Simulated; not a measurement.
Structure: an ordered 8-atom cell of MgGeSb2 on the zincblende lattice (R3m), at its r2SCAN minimum. It is trigonal, R3m (No. 160); a = 4.541 Å, c = 43.478 Å in the conventional setting, 32.35 Å³ an atom. Mg has 4 Sb at 2.73–2.93 Å; Mg has 4 Sb at 2.77–2.79 Å; Ge has 4 Sb at 2.58–2.77 Å; Ge has 4 Sb at 2.67–2.79 Å; Sb has 4 Mg at 2.73–2.79 Å; Sb has 1 Ge at 2.58 Å and 3 Mg at 2.77 Å; Sb has 4 Ge at 2.67–2.77 Å; Sb has 3 Ge at 2.79 Å and 1 Mg at 2.93 Å.

```
Mg Ge Sb
1.0
     2.27043    1.31083   14.49268
    -2.27043    1.31083   14.49268
     0.00000   -2.62167   14.49268
Mg Ge Sb
2 2 4
Direct
  0.99670 0.99670 0.99670
  0.24807 0.24807 0.24807
  0.50121 0.50121 0.50121
  0.75283 0.75283 0.75283
  0.31233 0.31233 0.31233
  0.56051 0.56051 0.56051
  0.81419 0.81419 0.81419
  0.06416 0.06416 0.06416
```

The questions ask for values computed with an electronic-structure code on this geometry. These are computed values for a non-magnetic cell that may be hypothetical; none is a measurement.

Problem. Is there a gap with r2SCAN, and of what kind?

Solution. With r2SCAN the bands overlap by 0.21 eV (counted from 1, band 54 peaks at T and band 55 bottoms out at F): no gap.

Problem. What does PBE give for the gap (6×6×6 mesh)?

Solution. With PBE the bands overlap by 0.30 eV (counted from 1, band 54 peaks at T and band 55 bottoms out at F): no gap.

Problem. Estimate the gap with PBE+SOC on 6×6×6.

Solution. With PBE+SOC the bands overlap by 0.46 eV (counted from 1, band 108 peaks at Γ–T (0.33 of the way from Γ) and band 109 bottoms out at F): no gap. Spin-orbit coupling itself accounts for -0.17 eV.

Only the levels marked +SOC include spin-orbit coupling.

Overlapping bands make a metal at that level, for which these meshes are coarse; small forces, stresses and energy differences are uncertain. A small overlap in a semilocal functional can be an artefact that a hybrid or GW lifts.

Timing: 5 timed runs behind this (inputs of 8 atoms) took 20 s to 2.5 min of wall time each (median 42 s), on 2 threads of AMD EPYC 7R13 (Zen 3), plus one NVIDIA H100 GPU for one of the runs. Of these: PBE band structure, 38 s on 2 threads; r2SCAN single point, 42 s on 2 threads; PBE relaxation, 1.8 min on 2 threads; r2SCAN relaxation, 2.5 min on 2 threads. The times give a sense of scale, and aren't a controlled comparison. The hosts were shared, and the program was a development build.
